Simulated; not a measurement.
**ZrGeS (PbFCl type): a single-point run**

Wanted: a converged single-point run for ZrGeS (PbFCl type), and a check of what comes out. The structure is shown as the input types it.

Program: an electronic-structure code. Level of theory: DFT PBE, spin-orbit coupling, plane waves, PAW. These are calculated values, not measurements.

2 further runs of the same task are left out: 1 for a known fault of the program, 1 that didn't finish. Runs told in other sessions of the task aren't counted.

### Step 1. The system as given

It takes space group P4/nmm (No. 129, tetragonal). The conventional cell has a = 3.649 Å, b = 3.649 Å, c = 8.088 Å, α = 90.00°, β = 90.00°, γ = 90.00°. Zr (site symmetry 4mm) has 5 S at 2.71 to 2.79 Å and 4 Ge at 2.88 Å in its first shell of neighbours. Ge (site symmetry -4m2) is surrounded by 4 Ge at 2.58 Å and 4 Zr at 2.88 Å. Around S (site symmetry 4mm) lie 5 Zr at 2.71 to 2.79 Å.

Coordinates:

```cif
data_structure
_symmetry_space_group_name_H-M 'P4/nmm:1'
_symmetry_Int_Tables_number 129
_cell_length_a 3.6488
_cell_length_b 3.6488
_cell_length_c 8.0885
_cell_angle_alpha 90.000
_cell_angle_beta 90.000
_cell_angle_gamma 90.000
_cell_volume 107.69
loop_
_atom_site_label
_atom_site_type_symbol
_atom_site_symmetry_multiplicity
_atom_site_Wyckoff_symbol
_atom_site_fract_x
_atom_site_fract_y
_atom_site_fract_z
_atom_site_occupancy
Zr1 Zr 2 c 0.50000 0.00000 0.27591 1
Ge1 Ge 2 a 0.00000 0.00000 0.00000 1
S1 S 2 c 0.50000 0.00000 0.62111 1
```

### Step 2. Running it

input.yaml reads:

```yaml
crystal:
  lattice:
    - [3.6488192823, 0.0, 0.0]
    - [0.0, 3.6488192823, 0.0]
    - [0.0, 0.0, 8.0884640516]
  atoms:
    - { symbol: Zr, position: [0.5, 0.0, 0.2759109948] }
    - { symbol: Zr, position: [0.0, 0.5, 0.7240890052] }
    - { symbol: Ge, position: [0.0, 0.0, 0.0] }
    - { symbol: Ge, position: [0.5, 0.5, 0.0] }
    - { symbol: S, position: [0.5, 0.0, 0.621107376] }
    - { symbol: S, position: [0.0, 0.5, 0.378892624] }
basis:
  ecutwfc: 420
  ecutrho_ratio: 4
kpoints:
  mp_grid: { grid: [8, 8, 4] }
hamiltonian:
  xc: pbe
scf:
  occupations: { method: fixed }
  max_iter: 60
output:
  forces: true
  stress: true
magnetization:
  noncollinear: true
  spin_orbit: true
```

Command:

```
$ dft run input.yaml --threads 4 --pin off --max-ram 7168MiB --backend cpu --events-out ev --progress --plain --runs-dir out
```

What happens when this is run?

This run ends as converged, with warnings (band overlap at count, metallic iterate). Convergence says nothing about whether the input makes sense.

In the input, scf.occupations.method is fixed; scf.occupations.width is missing. The risk: fixed occupations where they can't hold. It still converged here, which does not make the setting sound.

Run again and compare: set scf.occupations.method to gaussian and scf.occupations.width to 0.05.

Of two timed runs behind this (inputs of 6 atoms), the shorter took 33 s of wall time and the longer 4.4 min, on 4 threads of Arm Neoverse V1. The hosts were shared with other jobs. The program was a development build.
